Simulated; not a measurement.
# PbS: a single-point run

Aim: a sound single-point run of PbS. The structure is shown as the input types it. The cell is built on a prototype (CsCl type) and needn't be the phase found in nature.

Program: an electronic-structure code. Level of theory: density functional or hybrid calculation with the settings of its input, plane waves (as first typed). These are calculated values, not measurements.

6 further runs of the same task are left out: 1 for a known fault of the program, 5 that didn't finish.

## 1. The structure to begin with

Symmetry: Pm-3m, No. 221, cubic system. The conventional cell has a = 3.635 Å, b = 3.635 Å, c = 3.635 Å, α = 90.00°, β = 90.00°, γ = 90.00°. Around Pb (site symmetry m-3m) lie 8 S at 3.15 Å. Around S (site symmetry m-3m) lie 8 Pb at 3.15 Å.

Structure file:

```
Pb S
1.0
     3.63513    0.00000    0.00000
     0.00000    3.63513    0.00000
     0.00000    0.00000    3.63513
Pb S
1 1
Direct
  0.00000 0.00000 0.00000
  0.50000 0.50000 0.50000
```

## 2. The run

input.yaml reads:

```yaml
crystal:
  lattice:
    - [3.6351320337, 0.0, 0.0]
    - [0.0, 3.6351320337, 0.0]
    - [0.0, 0.0, 3.6351320337]
  atoms:
    - { symbol: Pb, position: [0.0, 0.0, 0.0] }
    - { symbol: S, position: [0.5, 0.5, 0.5] }
kpoints:
  mp_grid: { grid: [6, 6, 6] }
hamiltonian:
  xc: r2scan
scf:
  occupations: { method: fermi_dirac, width: 0.02 }
  n_extra_bands: 4
  max_iter: 71
output:
  forces: true
  stress: true
  eigenvalues: true
basis:
  ecutwfc: 120
```

The run is started by

```
$ dft run input.yaml --threads 4 --pin off --max-ram 3686MiB --backend cpu --events-out ev --progress --plain --runs-dir out
```

What happens when this is run?

This run ends as converged, with warnings (cutoff below recommended). It gives a pressure of -24 GPa, which is large.

Look at the input: basis.ecutwfc is 120. The cutoff lies far under what these potentials need. The potentials' recommended cutoff is 500 eV.

Run again and compare: delete basis.ecutwfc (the default then holds).

Time and hardware: of two timed runs behind this (inputs of 2 atoms), the shorter needed 1.9 s of wall time and the longer 2.6 s, on 4 threads (processor not recorded). Of these: r2SCAN single point, 2.6 s. The program was a development build.
